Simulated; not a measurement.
**Phonons of BaTe in the CsCl-type structure**

The computed numbers are results of PBEsol, scalar-relativistic (no spin polarisation) in a plane-wave PAW code at 420 eV, Gaussian smearing of 0.05 eV. The datasets are the program's generated set soft_2.

```cif
data_structure
_symmetry_space_group_name_H-M 'P 1'
_symmetry_Int_Tables_number 1
_cell_length_a 4.1612
_cell_length_b 4.1612
_cell_length_c 4.1612
_cell_angle_alpha 90.000
_cell_angle_beta 90.000
_cell_angle_gamma 90.000
_cell_volume 72.05
loop_
_atom_site_label
_atom_site_type_symbol
_atom_site_fract_x
_atom_site_fract_y
_atom_site_fract_z
_atom_site_occupancy
Ba1 Ba 0.00000 0.00000 0.00000 1
Te1 Te 0.50000 0.50000 0.50000 1
```

This is a trial structure: the heavier alkaline earths' oxides and chalcogenides take the rock-salt structure.

Force constants come from finite displacements in a 2×2×2 supercell (the unit cell's 6×6×6 k-mesh, folded to it); the long-range dipole term is included. Points in reciprocal vectors of this cell: Γ = (0.000, 0.000, 0.000), X = (0.000, 0.500, 0.000), M = (0.500, 0.500, 0.000), R = (0.500, 0.500, 0.500).

Is the structure dynamically stable along this path, and where does the spectrum end?

Yes: no branch is imaginary beyond numerical noise. The highest frequency is 127 cm⁻¹, at Γ. Points that don't fit the supercell are interpolated.

Frequencies at the named points (cm⁻¹, imaginary ones negative):
```tsv
point	ω (cm⁻¹)
Γ	0 0 0 70 70 127
X	37 37 61 61 105 115
M	22 28 67 67 98 98
R	81 81 81 89 89 89
```

What does the harmonic approximation give for the vibrational free energy, entropy and heat capacity?

Zero-point energy 13.0 meV/atom.
| T (K) | F_vib (meV/atom) | S (J/K per mole of atoms) | C_V (J/K per mole of atoms) |
| --- | --- | --- | --- |
| 100 | -0.5 | 27.7 | 22.8 |
| 200 | -38.6 | 44.1 | 24.4 |
| 300 | -89.8 | 54.1 | 24.7 |
| 400 | -149.7 | 61.2 | 24.8 |
| 500 | -216.2 | 66.7 | 24.8 |
| 600 | -287.7 | 71.3 | 24.9 |
| 700 | -363.7 | 75.1 | 24.9 |
| 800 | -443.3 | 78.4 | 24.9 |
| 900 | -526.1 | 81.4 | 24.9 |
| 1000 | -611.8 | 84.0 | 24.9 |

The highest mode, 127 cm⁻¹, is worth 180 K. At 300 K the heat capacity has reached 99 % of the classical limit 3R = 24.9 J/K per mole of atoms, since all modes lie under k_BT.

It ran for 61 s on 4 threads of Intel(R) Xeon(R) Platinum 8488C (Sapphire Rapids) (shared host), peak memory 2.2 GiB.

These numbers lack spin–orbit coupling. The program warned that the mesh may be too coarse for the response to a field.
